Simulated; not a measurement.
Theory: DFT PBE, scalar-relativistic, plane waves, PAW. All cells share a 420 eV cutoff and Γ-centred k meshes spaced at most about 0.3 Å⁻¹ (about 0.25 or finer for metals, 2π included). Collinear spin in cells that started with moments and kept them past the coarse steps, no spin elsewhere.

These are static total energies at zero pressure. All come from trial cells, and lower structures may exist.

Task: Which of these relaxed structures of Ta2TiN3 is the lowest in energy?
A.

Space group P-3m1 (No. 164). a = 3.070 Å, b = 3.070 Å, c = 7.641 Å, α = 90.00°, β = 90.00°, γ = 120.00°
| atom | site | symmetry | x | y | z |
| --- | --- | --- | --- | --- | --- |
| Ti | 1a | -3m. | 0.0000 | 0.0000 | 0.0000 |
| Ta | 2d | 3m. | 0.3333 | 0.6667 | 0.6734 |
| N | 2d | 3m. | 0.6667 | 0.3333 | 0.8415 |
| N | 1b | -3m. | 0.0000 | 0.0000 | 0.5000 |

B.

Space group P6/mmm (No. 191). a = 5.255 Å, b = 5.255 Å, c = 2.929 Å, α = 90.00°, β = 90.00°, γ = 120.00°
| atom | site | symmetry | x | y | z |
| --- | --- | --- | --- | --- | --- |
| Ti | 1a | 6/mmm | 0.0000 | 0.0000 | 0.0000 |
| Ta | 2d | -6m2 | 0.3333 | 0.6667 | 0.5000 |
| N | 3f | mmm | 0.5000 | 0.0000 | 0.0000 |

Result: A. It has Ti and Ta ordered on rock salt sites, space group P-3m1 (No. 164); the next, B, with space group P6/mmm (No. 191), lies 282 meV/atom higher. Largest moments: A no spin, B 0.2 μB. Counting N atoms around Ta and Ti (those within 1.25 times the shortest such distance or 1.15 times the sum of covalent radii), the lowest and the next both have Ta 6, Ti 6.

Spin–orbit coupling, which can matter for Ta, is left out. Another magnetic order may lie lower. Cells relaxed within their symmetry can be saddle points. Some types were kept out of the candidates beforehand, so the set may lack a known form.

Time and hardware: of two of the runs behind this (PBE cell relaxation; inputs of 6 atoms), the shorter took 3.8 min of wall time and the longer 7.7 min, on one thread of Intel Xeon at 2.5 GHz (Skylake/Cascade Lake). Launch command: `dft run input.yaml --threads 1 --pin off --max-ram 2560MiB --backend cpu --events-out ev --progress --plain --runs-dir out`. The hosts were shared, and the program was a development build.
